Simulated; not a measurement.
# La₂TaO₅: a bulk modulus from differences

The structure comes from a proposed guess, relaxed at this level; another structure or a mixture of phases may lie lower.

These are results of an electronic-structure code, DFT PBE, scalar-relativistic, plane waves, PAW, not measurements. Settings of the last relaxation (16-atom cell): 420 eV, 6×6×6 k points, Gaussian smearing of 0.02 eV, no spin polarisation.

```
CELL_PARAMETERS angstrom
-4.52345 4.52345 3.09637
4.52345 -4.52345 3.09637
4.52345 4.52345 -3.09637
ATOMIC_POSITIONS crystal
La 0.61214 0.17396 0.78610
La 0.38786 0.82604 0.21390
La 0.82604 0.61214 0.43818
La 0.17396 0.38786 0.56182
Ta 0.77397 0.77397 0.00000
Ta 0.22603 0.22603 0.00000
O 0.63458 0.53743 0.71558
O 0.82185 0.91900 0.28442
O 0.91900 0.63458 0.09715
O 0.53743 0.82185 0.90285
O 0.17815 0.08100 0.71558
O 0.36542 0.46257 0.28442
O 0.46257 0.17815 0.09715
O 0.08100 0.36542 0.90285
O 0.75000 0.25000 0.50000
O 0.25000 0.75000 0.50000
```

The cell was set to several volumes, with shape and atoms relaxed at each where symmetry leaves them free. Pressure is positive in compression, and energies count from the lowest row.

| row | V (Å³/atom) | P (GPa) | ΔE (meV/atom) | gap on mesh (eV) |
| --- | --- | --- | --- | --- |
| 1 | 13.938 | 20.66 | 108.9 | 1.68 |
| 2 | 14.414 | 14.14 | 57.6 | 1.74 |
| 3 | 14.889 | ? | ? | ? |
| 4 | 15.364 | 3.93 | 5.7 | 1.86 |
| 5 | 15.839 | 0.00 | 0.0 | 1.92 |
| 6 | 16.314 | -3.26 | 5.0 | 2.01 |
| 7 | 16.790 | -5.84 | 18.6 | 2.12 |
| 8 | 17.423 | -7.81 | 46.2 | 2.33 |

Question: Find B = −V·ΔP/ΔV from rows 4 and 6 and from rows 1 and 2, and from the two its slope B′ and its value B0 at zero pressure.

Answer: Rows 4 and 6 give −(15.364 + 16.314)/2 × (-3.26 − (3.93))/(16.314 − 15.364) = 119.9 GPa at a mean pressure of 0.34 GPa. Rows 1 and 2 give −(13.938 + 14.414)/2 × (14.14 − (20.66))/(14.414 − 13.938) = 194.2 GPa at a mean pressure of 17.40 GPa. So B′ = (194.2 − 119.9)/(17.40 − (0.34)) = 4.36 and B0 = 119.9 − 4.36 × (0.34) = 118.4 GPa. A third-order Birch–Murnaghan fit to all the energies gives B0 = 115.3 GPa and B′ = 5.5.

Question: Estimate the pressure and energy of row 3.

Answer: From row 5, V0 = 15.839 × (1 + (0.00)/118.4) = 15.839 Å³/atom. Murnaghan's form P = (B0/B′)·[(V0/V)^B′ − 1] gives (118.4/4.36) × [(15.839/14.889)^4.36 − 1] = 8.41 GPa; the computed pressure is 8.60 GPa, so the estimate is off by -0.19 GPa. The work of compression from row 4, with the mean of the two pressures, gives ΔE = 5.7 + (8.41 + 3.93)/2 × (15.364 − 14.889)/160.2 × 1000 = 24.0 meV/atom (1 eV/Å³ = 160.2 GPa); the computed value is 24.1 meV/atom.

Question: Fit the gap against pressure through the other rows and estimate it at the computed pressure of row 3.

Answer: Over the 7 rows the mean pressure is 3.1171 GPa and the mean gap is 1.951 eV. The sums of products of deviations are S_xx = 679.9 and S_xy = -13.09, so the slope is -13.09/679.9 = -0.01925 (r = -0.91, rms misfit 0.09 eV). At 8.60 GPa the line gives 1.951 + (-0.01925) × (8.60 − 3.1171) = 1.85 eV. The computed value is 1.79 eV, so the line is off by +0.06 eV, no more than the largest miss among the fitted rows (0.17 eV). The rows follow a line poorly: the gap bends, or the lowest transition changes along the series.

These runs have no spin–orbit coupling, which can matter for Ta. Kohn–Sham gaps at this level usually fall short of measured ones. All volumes keep the k mesh of the relaxed cell. A later test with randomly moved atoms came back to the same energy, though modes that don't fit the test's cell weren't probed.

With trivalent La, the composition leaves Ta formally tetravalent, d¹. The coordinates show how those electrons can pair: Ta atoms sit in facing, roughly square TaO₄ units with a short Ta–Ta contact and no bridging oxygen, which suggests a metal–metal σ bond. The gap then probably separates this filled σ level from empty metal d states, rather than O 2p from Ta 5d as in ordinary Ta(V) oxides.

The gap widens with volume in every computed row, from 1.68 to 2.33 eV. Expansion probably weakens coupling between neighbouring Ta pairs and narrows the bands, outweighing any loss of σ splitting within each pair. The gap also steepens with volume itself, so its bend against pressure isn't merely due to the softening lattice.

The two estimates of B0, 118.4 and 115.3 GPa, agree closely, while B′ is less certain at 4.36 against 5.5. Because spin pairing was imposed, the gap doesn't show that the singlet lies below a state with local moments on Ta.

Wall time of the runs with 16 atoms in the input, where recorded: PBE fixed-volume relaxation (4 runs), 2.2 to 7.9 min each; PBE cell relaxation (2 runs), 1.8 to 8.1 min each. They ran on one thread of AMD EPYC 9R45 (Zen 5) or Intel Xeon Platinum 8259CL (Skylake/Cascade Lake). Launch command: `dft run input.yaml --threads 1 --pin off --max-ram 2560MiB --backend cpu --events-out ev --progress --plain --runs-dir out`. Each time covers all that its run computed. The hosts were shared, so the times are rough. The program was a development build.
